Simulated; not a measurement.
Guessed and relaxed cells of CaSi

The cell of CaSi is invented: sheets of the GeN type as a bilayer (elements of the layers in order: CaSi (GeN type), CaSi (GeN type)). A sheet's type names the database crystal that the layer was cut from. Lengths were set from tabulated atomic sizes, so they are only a guess.

Only a and b repeat, and vacuum parts the sheet from its images along c. Symmetry isn't written into the files.

start.cif

```cif
data_structure
_symmetry_space_group_name_H-M 'P 1'
_symmetry_Int_Tables_number 1
_cell_length_a 4.6661
_cell_length_b 4.6661
_cell_length_c 21.0000
_cell_angle_alpha 90.000
_cell_angle_beta 90.000
_cell_angle_gamma 120.000
_cell_volume 395.97
loop_
_atom_site_label
_atom_site_type_symbol
_atom_site_fract_x
_atom_site_fract_y
_atom_site_fract_z
_atom_site_occupancy
Ca1 Ca 0.00000 0.00000 0.35580 1
Ca2 Ca 0.00000 0.00000 0.64420 1
Si1 Si 0.66667 0.33333 0.42286 1
Si2 Si 0.33333 0.66667 0.57714 1
```

All numbers below come from DFT PBE+D3(BJ), scalar-relativistic, plane waves, PAW. Cutoff 420 eV, Gaussian smearing, Γ-centred meshes. In-plane cell and atoms relax first on a coarse mesh and then on a finer one. In metals the finer mesh still leaves noise of several meV/atom or more. The steps can't lower the symmetry of their start. No spin polarisation.

end.cif

```cif
data_structure
_symmetry_space_group_name_H-M 'P 1'
_symmetry_Int_Tables_number 1
_cell_length_a 3.9812
_cell_length_b 3.9812
_cell_length_c 35.9126
_cell_angle_alpha 90.000
_cell_angle_beta 90.000
_cell_angle_gamma 120.000
_cell_volume 492.94
loop_
_atom_site_label
_atom_site_type_symbol
_atom_site_fract_x
_atom_site_fract_y
_atom_site_fract_z
_atom_site_occupancy
Ca1 Ca 0.00000 0.00000 0.23393 1
Ca2 Ca 0.00000 0.00000 0.35083 1
Si1 Si 0.66667 0.33333 0.28611 1
Si2 Si 0.33333 0.66667 0.29864 1
```

The symmetry stays p-3m1 (No. 72). The area per atom shrinks by 27.2 %, from 4.7 to 3.4 Å². The shortest distance goes from 3.04 Å (Ca–Si) to 2.34 Å (Si–Si). The energy falls by about 1.3 eV/atom (the start's value is from the coarse mesh). The program sets the height of the box itself, so the height of the cell differs between start and end.

* Layer group: p-3m1 (No. 72)
* In-plane cell: a = 3.981 Å, b = 3.981 Å, γ = 120.0°
* Area per atom: 3.43 Å²
* Thickness between the outermost nuclei: 4.20 Å
* Formation energy: −0.04 eV/atom
* Gap on the 12×12×1 mesh of the 4-atom cell: 0 eV (a metal)

The zero of energy is the elements' standard structures at the same level; no fitted shifts are applied. A negative formation energy is needed for stability but isn't enough: competing phases decide.

The last run used Gaussian smearing of 0.10 eV. For metals, differences of a few meV/atom aren't resolved. Symmetry constrained the relaxation, so the result can be a saddle point. In all, the 3 runs took 4.6 min on 1 thread of Intel(R) Xeon(R) Processor @ 2.70GHz, on a shared host.
